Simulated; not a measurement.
This PdPt2S6 structure is the end of a relaxation. The cell was found from a structure generator's guess, not taken from experiment.

These are results of DFT PBE, scalar-relativistic, plane waves, PAW, not measurements. Cutoff 420 eV, Γ-centred mesh, Gaussian smearing, no spin polarisation.

```
Pd Pt S
1.0
     3.57126    0.00000    0.00000
    -1.78563    3.09280    0.00000
     0.00000    0.00000   18.96191
Pd Pt S
1 2 6
Direct
  0.00000 0.00000 0.00000
  0.00000 0.00000 0.33229
  0.00000 0.00000 0.66771
  0.33333 0.66667 0.06487
  0.33333 0.66667 0.39718
  0.33333 0.66667 0.73259
  0.66667 0.33333 0.26741
  0.66667 0.33333 0.60282
  0.66667 0.33333 0.93513
```

The zero of energy is the elements' standard structures at the same level; no fitted shifts are applied.

Problem. Find its symmetry and describe it.

Solution. P-3m1 (No. 164), with Pd and Pt ordered on cadmium iodide sites. Conventional cell: a = 3.571 Å, c = 18.962 Å. Pd has 6 S at 2.40 Å; Pt is surrounded by 6 S at 2.40 Å; S on its first site has 3 Pd at 2.40 Å; S on its second site is surrounded by 3 Pt at 2.40 Å; 1 more site not described.

Problem. What is its formation energy per atom?

Solution. −0.310 eV/atom. Whether it is stable depends on the other phases of the system, which aren't compared here.

Problem. Is it a metal?

Solution. No, the gap on the 12×12×2 mesh is 1.06 eV.

The last run used a 12×12×2 mesh (in the run's order of axes) for its 9-atom cell and Gaussian smearing of 0.02 eV. No dispersion correction is applied, so the spacing and binding between layers, chains or molecules are poorly described. Spin–orbit coupling, which can matter for Pt, is left out. Kohn–Sham gaps at this level usually fall short of measured ones. The reference form of S is held partly by dispersion forces, which this level lacks. Symmetry constrained the relaxation, so the result can be a saddle point.

Wall time of the runs with 9 atoms in the input, where recorded: PBE single point, 4.9 s; PBE cell relaxation (3 runs), 47 s to 3.4 min each. They ran on one thread of Intel Xeon Platinum 8259CL (Skylake/Cascade Lake). Launch command: `dft run input.yaml --threads 1 --pin off --max-ram 2560MiB --backend cpu --events-out ev --progress --plain --runs-dir out`. Each time covers all that its run computed. The hosts were shared, so the times are rough. The program was a development build.
